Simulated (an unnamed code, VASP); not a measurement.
**BAsH (armchair BAs ribbon N=4 H edges) in two plane-wave programs**

Wanted: the spread between two codes on one cell, functional and k mesh. The cell is taken from a series of runs on this material, whose earlier steps may have relaxed, scaled, displaced or heated it; both programs get it as it stands. Other levels of theory on this material are compared in a session of their own.

Method: plane waves, with VASP 6.6.1 beside it; r2SCAN and PBE, spin-orbit coupling, in the unnamed code.

**1. The starting structure**

The cell holds 12 atoms: 4 B, 4 As and 4 H. Its edges and angles: a = 14.690 Å, b = 7.000 Å, c = 5.890 Å, α = 90.0°, β = 90.0°, γ = 90.0°. Vacuum lies along a and b. The structure's axis is c.

**2. The unnamed code: single point, r2SCAN**

The unnamed code runs on its default PAW (the set named soft_2) files.

With cell and atoms fixed, the geometry can't cause a difference; cores, projectors, grids and the points listed under the comparison can.

File input.yaml:

```yaml
crystal:
  lattice:
    - [14.69, 0.0, 0.0]
    - [0.0, 7.0, 0.0]
    - [0.0, 0.0, 5.8904156532]
  atoms:
    - { symbol: B, position: [0.326526541, 0.5, 0.002103256] }
    - { symbol: B, position: [0.556657162, 0.5, 0.00467966] }
    - { symbol: As, position: [0.332404948, 0.5, 0.325441699] }
    - { symbol: As, position: [0.558130241, 0.5, 0.337938618] }
    - { symbol: H, position: [0.744858155, 0.5, 0.40530939] }
    - { symbol: H, position: [0.244156562, 0.5, 0.454289281] }
    - { symbol: B, position: [0.44336364, 0.5, 0.50467966] }
    - { symbol: B, position: [0.673494261, 0.5, 0.502103256] }
    - { symbol: As, position: [0.441890562, 0.5, 0.837938618] }
    - { symbol: As, position: [0.667615854, 0.5, 0.825441699] }
    - { symbol: H, position: [0.255162647, 0.5, 0.90530939] }
    - { symbol: H, position: [0.75586424, 0.5, 0.954289281] }
kpoints:
  mp_grid: { grid: [1, 1, 11] }
  band_path: { path: ["Γ", Z], npoints: 50 }
scf:
  occupations: { method: fermi_dirac, width: 0.05 }
hamiltonian:
  xc: r2scan
```

Run with:

```sh
dft run input.yaml --threads 8 --pin off --max-ram 16384MiB --backend cpu --events-out ev --progress --plain --runs-dir out
```

Numbers of over 12 decimals in the logs are rounded to 6 here.

The log of the run:

```text
Engine: dft, x86_64-unknown-linux-gnu
Pseudopotentials: kind: paw
Pseudopotential: B, paw, valence charge 3, recommended cutoff 500 eV (meta_gga), B.paw
Pseudopotential: As, paw, valence charge 15, recommended cutoff 500 eV (meta_gga), As.paw
Pseudopotential: H, paw, valence charge 1, recommended cutoff 500 eV (meta_gga), H.paw
Functional definition: r2SCAN
  parameter k0 = 0.174
  parameter k1 = 0.065
  parameter a1 = 4.9479
  exchange = r2scan_x(k0 = k0, k1 = k1, a1 = a1)
  correlation = r2scan_c
Crystal: 12 atoms, lattice volume = 605.711 Å³
Basis set: ecut = 500 eV, 15389 PW (Γ), exchange–correlation on 432×216×180 points (64 copies of the dense FFT grid, shifted against one another)
Bands: 50, of which v1, the nominal top of the filled ones, is band 38 counted from 1 (37 counted from 0)
Symmetry: 4 space group operations
Space group: Pmc21 (ITA 26), of the structure as read, at distance tolerance 8.5e-5 Å
k-points: 6 of 11 (time reversal used)
Non-local potential: B, projectors of the file, l = 0: 2, l = 1: 2, l = 2: 1
Non-local potential: As, projectors of the file, l = 0: 2, l = 1: 2, l = 2: 3, l = 3: 1
Non-local potential: H, projectors of the file, l = 0: 2, l = 1: 1
PAW form: soft (Blöchl's): semilocal exchange-correlation on the pseudo side does not see the compensation charge
PAW frozen core: B, regenerated for the run's functional (the file was generated under x = pbe(κ = 0.804, μ = 0.219515), c = pbe(β = 0.066725))
PAW frozen core: As, regenerated for the run's functional (the file was generated under x = pbe(κ = 0.804, μ = 0.219515), c = pbe(β = 0.066725))
PAW one-centre angular grid: B, 302 points (default); XC on 160 Gauss nodes
PAW one-centre angular grid: As, 590 points (default); XC on 160 Gauss nodes
PAW one-centre angular grid: H, 302 points (default); XC on 160 Gauss nodes
Initial density: superposition of atomic densities (neutral atoms: chi_scale 0, normalization atom), corrected by the library's trained network
Initial wavefunctions: pseudopotential atomic-orbital guess
Functional: x = r2scan, c = r2scan; τ floored in thin density (d = 2e-4 eV/Å³)
SCF iter   1: F=—  HF=-20144.837793 eV  |F-HF|=—  |Δ(HF+E_count)|=         —  Δρ=3.18e-3  dr2=1.01e-1  dr2_τ=3.78e-1  ethr=1.77e-3  ⟨swp⟩=7.2  Hψ=1296  notcnv=0  defer=7
preconditioner: auto → Resta (q_TF=auto, 1.930 Å⁻¹)  ε∞=1.8  [insulator: Δε(μ)=1.880 eV  Ē_g=10.322 eV  σ=0.050 eV  W_gap=1.00  n_scr=70 (ndim 8)  ℏωp=9.1 eV  f_vac=0.653  D(μ)=0.00/eV (n_scr^D=0)  ε∞_Penn≈1.8  vacuum switching on, ρ_ref=7.7e-3 e/Å³]
SCF iter   2: F=—  HF=-20144.819346 eV  |F-HF|=—  |Δ(HF+E_count)|=   1.84e-2  Δρ=1.27e-3  dr2=8.31e-3  dr2_τ=8.45e-4  ethr=1.33e-4  ⟨swp⟩=3.8  Hψ=668  notcnv=0  defer=27
SCF iter   3: F=—  HF=-20144.829421 eV  |F-HF|=—  |Δ(HF+E_count)|=   1.01e-2  Δρ=6.74e-4  dr2=2.25e-3  dr2_τ=4.09e-5  ethr=1.09e-5  ⟨swp⟩=3.0  Hψ=501  notcnv=0  defer=27
SCF iter   4: F=—  HF=-20144.837668 eV  |F-HF|=—  |Δ(HF+E_count)|=   8.25e-3  Δρ=9.62e-5  dr2=9.97e-5  dr2_τ=4.07e-6  ethr=2.95e-6  ⟨swp⟩=3.0  Hψ=442  notcnv=0  defer=27
SCF iter   5: F=—  HF=-20144.837806 eV  |F-HF|=—  |Δ(HF+E_count)|=   1.38e-4  Δρ=3.76e-5  dr2=1.98e-5  dr2_τ=8.53e-7  ethr=1.31e-7  ⟨swp⟩=2.0  Hψ=442  notcnv=0  defer=27
SCF iter   6: F=—  HF=-20144.837831 eV  |F-HF|=—  |Δ(HF+E_count)|=   2.50e-5  Δρ=1.58e-5  dr2=2.12e-6  dr2_τ=6.73e-8  ethr=2.60e-8  ⟨swp⟩=2.0  Hψ=378  notcnv=0  defer=27
SCF iter   7: F=—  HF=-20144.837848 eV  |F-HF|=—  |Δ(HF+E_count)|=   1.74e-5  Δρ=5.66e-6  dr2=4.87e-7  dr2_τ=1.04e-8  ethr=2.79e-9  ⟨swp⟩=2.0  Hψ=381  notcnv=0  defer=27
SCF iter   8: F=-20144.837850 eV  HF=-20144.837850 eV  |F-HF|=9.65e-8  |Δ(HF+E_count)|=   1.16e-6  Δρ=1.61e-6  dr2=1.59e-8  dr2_τ=6.52e-10  ethr=1.32e-10  ⟨swp⟩=13.0  Hψ=1302  notcnv=0
SCF 1 converged in 8 iterations: F = -20144.837850 eV  dr2 = 1.59e-8
  greatest PAW one-centre occupation: 0.999 electrons in one spin orbital (limit 2), on the As atom at site 2 (counted from 0), in its partial waves of l = 2
NSCF: frozen V_eff on 51 k-points
SCF converged after 8 iterations
Free energy (F): -20144.837850 eV
Harris-Foulkes:  -20144.837850 eV  (|F-HF|=9.65e-8)
Internal energy: -20144.837850 eV  (E = F + TS)
E sigma→0 (E₀):  -20144.837850 eV
Fermi energy:    -1.314971 eV
--- Per-component energies (eV) ---
  E_band       = -1811.913118
  E_kinetic    = 647.752612
  E_local      = -22665.091053  (includes V_loc(G=0)·N_el)
  E_nonlocal   = -2622.697980
  E_hartree    = 11242.216004
  E_xc         = -450.027658
  E_vxc        = -543.658297  (∫ρ·V_xc dr)
  E_paw        = -7718.491967  (= ΣΔE_a)
  E_vpaw       = 857.550213  (= ΣTr[D̂ρ^β])
  E_aug_tail   = -0.001787  (compensation charges beyond the density's cutoff)
  E_vtau       = 29.809207  (kinetic-family band-sum trace: ∫τ·v_τ [+ j·A + Jᵃ·Aᵃ] dr)
  E_ewald      = 1427.407379
  E_core_change = -5.903399  (= ΣΔE_core)
  E_smearing   = -0.000000  (= −TS)
  E_closure    = 0.000000  (closes the sum)
  Σ components = -20144.837850   (vs F -20144.837850, Δ=0.00e0)
--- Band table (eV; the first three rows and the last of 6) ---
  k-point 0: bands = [... 34 lower, -4.2410, -4.0317, -2.3761, -2.2481, -0.4044, -0.2635, 1.8465, 2.1039, ... 8 higher]
  k-point 1: bands = [... 34 lower, -4.3097, -4.0061, -2.5525, -2.3001, -0.2317, -0.1968, 1.8599, 2.0218, ... 8 higher]
  k-point 2: bands = [... 34 lower, -4.5277, -3.9311, -2.9413, -2.4449, -0.1374, 0.2823, 1.8052, 1.8436, ... 8 higher]
  k-point 5: bands = [... 34 lower, -4.5925, -4.2510, -3.3873, -3.1524, 0.4818, 0.7744, 1.4531, 1.5880, ... 8 higher]
```

Elapsed: 14 s, on 8 threads of Intel Xeon Platinum 8488C (Sapphire Rapids), shared host; peak memory 3.3 GiB.

**3. VASP: single point, r2SCAN**

The same cell, functional, mesh and smearing now go to VASP, with its own data sets.

Lines of VASP's logs that name or quote its potential files are left out.

File INCAR:

```
SYSTEM = BAsH
PREC = Accurate
ENCUT = 460
EDIFF = 1E-06
NELM = 120
ISMEAR = -1
SIGMA = 0.05
LREAL = .FALSE.
ALGO = Normal
METAGGA = R2SCAN
LASPH = .TRUE.
NBANDS = 30
LORBIT = 11
LWAVE = .FALSE.
LCHARG = .FALSE.
ISIF = 2
GGA_COMPAT = .FALSE.
EFERMI = MIDGAP
LMIXTAU = .TRUE.
KPAR = 2
```

File POSCAR:

```
BAsH
1.0
   14.6900000000      0.0000000000      0.0000000000
    0.0000000000      7.0000000000      0.0000000000
    0.0000000000      0.0000000000      5.8904156532
B As H
4 4 4
Direct
    0.3265265410      0.5000000000      0.0021032560
    0.5566571620      0.5000000000      0.0046796600
    0.4433636400      0.5000000000      0.5046796600
    0.6734942610      0.5000000000      0.5021032560
    0.3324049480      0.5000000000      0.3254416990
    0.5581302405      0.5000000000      0.3379386180
    0.4418905615      0.5000000000      0.8379386180
    0.6676158540      0.5000000000      0.8254416990
    0.7448581550      0.5000000000      0.4053093900
    0.2441565620      0.5000000000      0.4542892810
    0.2551626470      0.5000000000      0.9053093900
    0.7558642400      0.5000000000      0.9542892810
```

File KPOINTS:

```
Automatic mesh
0
Gamma
1 1 11
0 0 0
```

The projector-augmented-wave data sets are B, As and H (PBE family, release 64).

Run with:

```sh
mpirun -np 2 vasp_std
```

The log of the run:

```text
[banner, memory and clock lines left out]
running    2 mpi-ranks, on    1 nodes
 distrk:  each k-point on    1 cores,    2 groups
 distr:  one band on    1 cores,    1 groups

 POSCAR found type information on POSCAR B AsH
 POSCAR found :  3 types and      12 ions
|                                                                             |
|               ----> ADVICE to this user running VASP <----                  |
|                                                                             |
|     You enforced a specific xc type in the INCAR file but a different       |
|     [... a line on the potential file left out ...]
|     I HOPE YOU KNOW WHAT YOU ARE DOING!                                     |
|                                                                             |

 LDA part: xc-table for (None), standard interpolation
 POSCAR, INCAR and KPOINTS ok, starting setup
 FFT: planning ... GRIDC
 FFT: planning ... GRID_SOFT
 FFT: planning ... GRID
 WAVECAR not read
 entering main loop
       N       E                     dE             d eps       ncg     rms          rms(c)
DAV:   1     0.150859038282E+03    0.15086E+03   -0.10434E+04   360   0.758E+02
DAV:   2    -0.780926928169E+02   -0.22895E+03   -0.21984E+03   546   0.161E+02
DAV:   3    -0.106803112430E+03   -0.28710E+02   -0.28568E+02   448   0.625E+01
DAV:   4    -0.107495378304E+03   -0.69227E+00   -0.69096E+00   516   0.112E+01
DAV:   5    -0.107505197144E+03   -0.98188E-02   -0.98113E-02   496   0.115E+00    0.115E+01
DAV:   6    -0.103355112376E+03    0.41501E+01   -0.80383E+00   444   0.103E+01    0.660E+00
DAV:   7    -0.988586909233E+02    0.44964E+01   -0.98423E-01   458   0.566E+00    0.244E+00
DAV:   8    -0.101422550777E+03   -0.25639E+01   -0.13737E+00   436   0.496E+00    0.729E-01
DAV:   9    -0.991938916450E+02    0.22287E+01   -0.35201E-01   378   0.327E+00    0.340E-01
DAV:  10    -0.987004625751E+02    0.49343E+00   -0.16023E-01   404   0.228E+00    0.149E-01
DAV:  11    -0.987403795979E+02   -0.39917E-01   -0.10317E-01   360   0.207E+00    0.133E-01
DAV:  12    -0.985452795174E+02    0.19510E+00   -0.86888E-02   372   0.178E+00    0.104E-01
DAV:  13    -0.984657193992E+02    0.79560E-01   -0.25988E-02   398   0.818E-01    0.728E-02
DAV:  14    -0.984797508664E+02   -0.14031E-01   -0.51653E-03   384   0.461E-01    0.712E-02
[...]
DAV:  25    -0.985261228063E+02   -0.80197E-03   -0.46425E-04   360   0.164E-01    0.612E-03
DAV:  26    -0.985261910521E+02   -0.68246E-04   -0.19676E-04   360   0.105E-01    0.341E-03
DAV:  27    -0.985261324249E+02    0.58627E-04   -0.27394E-04   360   0.131E-01    0.303E-03
DAV:  28    -0.985265643469E+02   -0.43192E-03   -0.18301E-04   376   0.855E-02    0.292E-03
DAV:  29    -0.985265545974E+02    0.97495E-05   -0.40078E-06   456   0.160E-02    0.251E-03
DAV:  30    -0.985265743160E+02   -0.19719E-04   -0.35651E-05   360   0.550E-02    0.166E-03
DAV:  31    -0.985266014897E+02   -0.27174E-04   -0.15796E-05   360   0.330E-02    0.130E-03
DAV:  32    -0.985266005171E+02    0.97255E-06   -0.92697E-07   284   0.835E-03
   1 F= -.98526601E+02 E0= -.98526601E+02  d E =-.510109E-08
```

From OUTCAR (step 3):

```text
ion  position               nearest neighbor table
   1  0.327  0.500  0.002-  11 1.19   5 1.91   7 1.95
   2  0.557  0.500  0.005-   8 1.94   7 1.95   6 1.96
   3  0.443  0.500  0.505-   5 1.94   6 1.95   7 1.96
   4  0.673  0.500  0.502-   9 1.19   8 1.91   6 1.95
   5  0.332  0.500  0.325-  10 1.50   1 1.91   3 1.94
   6  0.558  0.500  0.338-   3 1.95   4 1.95   2 1.96
   7  0.442  0.500  0.838-   2 1.95   1 1.95   3 1.96
   8  0.668  0.500  0.825-  12 1.50   4 1.91   2 1.94
   9  0.745  0.500  0.405-   4 1.19
  10  0.244  0.500  0.454-   5 1.50
  11  0.255  0.500  0.905-   1 1.19
  12  0.756  0.500  0.954-   8 1.50

  LATTYP: Found a simple orthorhombic cell.
 ALAT       =     5.8904156532
 B/A-ratio  =     1.1883711460
 C/A-ratio  =     2.4938817335

 Subroutine GETGRP returns: Found  4 space group operations
 (whereof  2 operations were pure point group operations)

The static configuration has the point symmetry C_1h.
 The point group associated with its full space group is C_2v.

 Found      6 irreducible k-points:

   k-points           NKPTS =      6   k-points in BZ     NKDIM =      6   number of bands    NBANDS=     30

   dimension x,y,z NGX =   108 NGY =   50 NGZ =   42
   dimension x,y,z NGXF=   216 NGYF=  100 NGZF=   84

   ENCUT  =  460.0 eV  33.81 Ry    5.81 a.u.  25.69 12.24 10.30*2*pi/ulx,y,z

   NELECT =      36.0000    total number of electrons

 k-points in reciprocal lattice and weights: Automatic mesh
   0.00000000  0.00000000  0.00000000       0.091
   0.00000000  0.00000000  0.09090909       0.182
   0.00000000  0.00000000  0.18181818       0.182
   0.00000000  0.00000000  0.27272727       0.182
   0.00000000  0.00000000  0.36363636       0.182
   0.00000000  0.00000000  0.45454545       0.182

 average (electrostatic) potential at core
       1 -36.8247       2 -37.2535       3 -37.2535       4 -36.8247       5 -61.7221
       6 -61.6014       7 -61.6014       8 -61.7221       9 -41.2982      10 -42.7925
      11 -41.2982      12 -42.7925

 E-fermi :  -2.2193

 k-point     1 :       0.0000    0.0000    0.0000
  band No.  band energies     occupation
    ...
     14      -5.3994      2.00000
     15      -5.1603      2.00000
     16      -4.9374      2.00000
     17      -3.2814      2.00000
     18      -3.1536      2.00000
     19      -1.3080      0.00000
     20      -1.1625      0.00000
     21       0.9345      0.00000
     22       1.2054      0.00000
     23       1.2440      0.00000
    ...

 k-point     2 :       0.0000    0.0000    0.0909
  band No.  band energies     occupation
    ...
     14      -5.4368      2.00000
     15      -5.2289      2.00000
     16      -4.9118      2.00000
     17      -3.4580      2.00000
     18      -3.2055      2.00000
     19      -1.1310      0.00000
     20      -1.1003      0.00000
     21       0.9478      0.00000
     22       1.1229      0.00000
     23       1.1239      0.00000
    ...

 k-point     3 :       0.0000    0.0000    0.1818
  band No.  band energies     occupation
    ...
     14      -5.5373      2.00000
     15      -5.4468      2.00000
     16      -4.8367      2.00000
     17      -3.8472      2.00000
     18      -3.3501      2.00000
     19      -1.0377      0.00000
     20      -0.6211      0.00000
     21       0.9056      0.00000
     22       0.9347      0.00000
     23       0.9631      0.00000
    ...

  Total       -2.2484506      0.8908994     -2.1060870      0.0000000      0.0000000      0.0000000
  in kB       -5.9474139      2.3565327     -5.5708455      0.0000000      0.0000000      0.0000000
  external PRESSURE =      -3.0539089 kB  Pullay stress =       0.0000000 kB

  energy-cutoff  :      460.00
  volume of cell :      605.71
      direct lattice vectors                 reciprocal lattice vectors
    14.690000000  0.000000000  0.000000000     0.068073519  0.000000000  0.000000000
     0.000000000  7.000000000  0.000000000     0.000000000  0.142857143  0.000000000
     0.000000000  0.000000000  5.890415653     0.000000000  0.000000000  0.169767307

 POSITION                                       TOTAL-FORCE (eV/Angst)
 -----------------------------------------------------------------------------------
      4.79667      3.50000      0.01239        -0.012446      0.000000     -0.032816
      8.17729      3.50000      0.02757        -0.011004      0.000000     -0.014774
      6.51301      3.50000      2.97277         0.011004      0.000000     -0.014774
      9.89363      3.50000      2.95760         0.012446      0.000000     -0.032816
      4.88303      3.50000      1.91699        -0.099959      0.000000      0.104503
      8.19893      3.50000      1.99060         0.004679      0.000000     -0.012493
      6.49137      3.50000      4.93581        -0.004679      0.000000     -0.012493
      9.80728      3.50000      4.86219         0.099959      0.000000      0.104503
     10.94197      3.50000      2.38744        -0.149325      0.000000      0.078189
      3.58666      3.50000      2.67595         0.209055      0.000000     -0.122609
      3.74834      3.50000      5.33265         0.149325      0.000000      0.078189
     11.10365      3.50000      5.62116        -0.209055      0.000000     -0.122609
 -----------------------------------------------------------------------------------
    total drift:                                0.000002     -0.000000     -0.000391

  FREE ENERGIE OF THE ION-ELECTRON SYSTEM (eV)
  ---------------------------------------------------
  free  energy   TOTEN  =       -98.5266005171 eV

  energy  without entropy=      -98.5266005120  energy(sigma->0) =      -98.52660051

 total charge
# of ion       s       p       d       tot
------------------------------------------
    1        0.709   1.169   0.000   1.878
    2        0.687   1.134   0.000   1.821
    3        0.687   1.134   0.000   1.821
    4        0.709   1.169   0.000   1.878
    5        1.157   1.764   0.072   2.993
    6        1.161   1.752   0.071   2.984
    7        1.161   1.752   0.071   2.984
    8        1.157   1.764   0.072   2.993
    9        0.611   0.023   0.000   0.634
   10        0.533   0.019   0.000   0.552
   11        0.611   0.023   0.000   0.634
   12        0.533   0.019   0.000   0.552
--------------------------------------------------
tot          9.715  11.724   0.286  21.725

[... 3 further parts left out ...]
```

**4. Side by side**

Known differences besides the potentials themselves: VASP keeps PBE cores, the unnamed code makes them for the functional; the data sets hold 76 valence electrons in the unnamed code (on its default PAW (the set named soft_2) files) and 36 in VASP; the cutoff is 500 eV in the unnamed code and 460 eV in VASP. Total energies have different zeros and are not compared.

Compared:

| quantity | unnamed code | VASP | difference |
| --- | --- | --- | --- |
| gap on the k mesh (eV) | 1.844 | 1.846 | -0.002 |

A gap on the mesh is an upper bound, since the band edges may lie between its points.

(Continued in part 2 of 2.)

[Lines on the potential files, build, host, timing and source positions are cut from VASP's logs without a mark.]

[Logs are printed without paths, hosts, clocks, repeated set-up lines and the standing remarks that a program may print on its own settings, such as how far it seeks lower states.]

[Hosts, paths, dates, database ids (printed as entryN), source tags and the programs' standing remarks are cut or masked in the printed files.]

[VASP runs that did not converge can be left out without a line of their own.]
